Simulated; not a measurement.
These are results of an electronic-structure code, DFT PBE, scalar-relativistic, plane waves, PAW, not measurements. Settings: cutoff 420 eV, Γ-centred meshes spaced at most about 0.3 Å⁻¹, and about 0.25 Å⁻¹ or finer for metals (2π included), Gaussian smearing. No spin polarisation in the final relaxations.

These are static total energies at zero pressure. All come from trial cells, and lower structures may exist.

Problem. These unrelaxed guesses for Ge2Pt3 are each relaxed within their symmetry. Order them by the energy at which they end, lowest first.
A.

```cif
data_structure
_symmetry_space_group_name_H-M 'Pm-3m'
_symmetry_Int_Tables_number 221
_cell_length_a 4.5973
_cell_length_b 4.5973
_cell_length_c 4.5973
_cell_angle_alpha 90.000
_cell_angle_beta 90.000
_cell_angle_gamma 90.000
_cell_volume 97.16
loop_
_atom_site_label
_atom_site_type_symbol
_atom_site_symmetry_multiplicity
_atom_site_Wyckoff_symbol
_atom_site_fract_x
_atom_site_fract_y
_atom_site_fract_z
_atom_site_occupancy
Ge1 Ge 1 a 0.00000 0.00000 0.00000 1
Ge2 Ge 1 b 0.50000 0.50000 0.50000 1
Pt1 Pt 3 c 0.00000 0.50000 0.50000 1
```

B.

```cif
data_structure
_symmetry_space_group_name_H-M 'P4mm'
_symmetry_Int_Tables_number 99
_cell_length_a 3.7716
_cell_length_b 3.7716
_cell_length_c 5.5551
_cell_angle_alpha 90.000
_cell_angle_beta 90.000
_cell_angle_gamma 90.000
_cell_volume 79.02
loop_
_atom_site_label
_atom_site_type_symbol
_atom_site_symmetry_multiplicity
_atom_site_Wyckoff_symbol
_atom_site_fract_x
_atom_site_fract_y
_atom_site_fract_z
_atom_site_occupancy
Ge1 Ge 1 a 0.00000 0.00000 0.72113 1
Ge2 Ge 1 b 0.50000 0.50000 0.28981 1
Pt1 Pt 2 c 0.50000 0.00000 0.99346 1
Pt2 Pt 1 a 0.00000 0.00000 0.27214 1
```

C.

```cif
data_structure
_symmetry_space_group_name_H-M 'P6/mmm'
_symmetry_Int_Tables_number 191
_cell_length_a 4.4092
_cell_length_b 4.4092
_cell_length_c 6.3852
_cell_angle_alpha 90.000
_cell_angle_beta 90.000
_cell_angle_gamma 120.000
_cell_volume 107.50
loop_
_atom_site_label
_atom_site_type_symbol
_atom_site_symmetry_multiplicity
_atom_site_Wyckoff_symbol
_atom_site_fract_x
_atom_site_fract_y
_atom_site_fract_z
_atom_site_occupancy
Ge1 Ge 1 a 0.00000 0.00000 0.00000 1
Ge2 Ge 1 b 0.00000 0.00000 0.50000 1
Pt1 Pt 3 g 0.50000 0.00000 0.50000 1
```

Solution. B (ends in P4mm, 0 meV/atom), A (ends in Pm-3m, 0.80 eV/atom), C (ends in P6/mmm, 0.86 eV/atom).

Spin–orbit coupling, which can matter for Pt, is left out. A magnetic state wasn't ruled out in cells without spin, among them P6/mmm. Cells relaxed within their symmetry can be saddle points. The part of the Crystallography Open Database at hand lists Ge2Pt3 in space group No. 62, which no cell shown has. Some structure types and database cells were kept out of the candidates from the start, so a known form may be missing.

Run times: 3 of the runs behind this (PBE cell relaxation; inputs of 5 atoms) needed 85 s to 5.4 min of wall time each, on one thread of Intel Xeon at 2.5 GHz (Skylake/Cascade Lake). Launch command: `dft run input.yaml --threads 1 --pin off --max-ram 2560MiB --backend cpu --events-out ev --progress --plain --runs-dir out`. The hosts were shared, and the program was a development build.
